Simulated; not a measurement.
System: Fe₃C, a cell derived from the structure in space group 182 by a strain and random displacements, 8 atoms in the cell.

Computed with a development build, PBE, plane waves, PAW datasets (generated hard set).

Cutoff 700 eV; k-mesh 3×3×3 Γ-centred; Fermi–Dirac smearing of 0.15 eV; starting moments Fe1 4, Fe2 4, Fe3 4, Fe4 4, Fe5 4, Fe6 4 μB.

```xyz
8
Lattice="0.0782 0.0308 4.3327 4.7233 0.0349 0.0844 -2.3314 3.9285 -0.0134" Properties=species:S:1:pos:R:3:forces:R:3 pbc="T T T" pressure_GPa=2.81
Fe    2.3350    0.8523    3.9431   -0.5447   -0.1040    0.2980
Fe    0.7329    3.3909    1.7610    0.6582   -0.2738    0.5547
Fe    0.7034    0.8302    1.8512    2.0053   -0.4063   -1.8026
Fe   -0.0117    2.1084    3.9988    0.6660   -1.1818   -1.3104
Fe    2.2538    3.3868    3.9442    0.8943   -0.1883    0.8359
Fe    3.0027    2.0667    1.8185   -0.3163    1.1650   -0.6329
C    -0.7605    3.3384    0.7097   -2.2287    1.5394    0.2920
C     3.9091    0.8501    2.8189   -1.1342   -0.5503    1.7656
```

Forces are in eV/Å.

| Property | Result |
| --- | --- |
| Largest force | 2.727 eV/Å on Fe3 |
| Smearing term TS | 62.1 meV/atom |
| Net moment | 11.09 μB |
| Valence electrons | 104 |
| Irreducible k-points | 14 |

The stress includes the program's correction for the finite plane-wave basis.

The k-mesh is coarse, so these values belong to this mesh and can lie far from the converged ones. One magnetic order was tried; another may lie lower.
